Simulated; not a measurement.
# Stability of a relaxed cell of NaLiF₆

Atoms and cell were relaxed at zero pressure (8.0 % in volume from the start). The relaxed cell:

```
F Li Na
1.0
     0.00000    4.19546    4.19546
     4.19546    0.00000    4.19546
     4.19546    4.19546    0.00000
F Li Na
6 1 1
Direct
  0.77486 0.22514 0.22514
  0.22514 0.77486 0.22514
  0.22514 0.77486 0.77486
  0.77486 0.22514 0.77486
  0.22514 0.22514 0.77486
  0.77486 0.77486 0.22514
  0.00000 0.00000 0.00000
  0.50000 0.50000 0.50000
```

Space group Fm-3m (No. 225); conventional cell a = 8.391 Å, b = 8.391 Å, c = 8.391 Å, α = 90.00°, β = 90.00°, γ = 90.00°.

Computed with plane-wave PAW DFT: PBE, 420 eV cutoff, 7×7×7 Γ-centred mesh, fermi-dirac occupations of width 0.095 eV. Spin: none; no U, no spin-orbit coupling.

Question: What is its formation energy?

Answer: -0.893 eV an atom at 0 K against the elements' lowest computed crystals and the free molecules of gases, with no empirical correction.

Question: Is it stable against splitting into other phases?

Answer: Among the phases that we computed and relaxed alike, the lowest mixture with other formulas is 50 % F₂ + 25 % LiF + 25 % NaF (shares of atoms). The cell lies 523 meV an atom above it, so it would gain by splitting into them.

The start was: a known structure type with other elements put in, at an estimated volume. An invented cell need not be a known compound.

Caveats: differences under 20 meV an atom lie within the error of meshes and cutoff; the relaxation keeps the start's symmetry, so a distorted cell may lie lower; a metal without spin among anions, where moments or a distortion may lower the energy.

Cost: the run behind this (8 atoms in its input) took 72 s of wall time on 2 threads of Arm Neoverse N1, with a peak memory of 0.52 GiB. Command: `dft run input.yaml --threads 2 --pin off --max-ram 2560MiB --backend cpu --events-out ev --progress --plain --runs-dir out`. The host was shared, and the program was a development build.
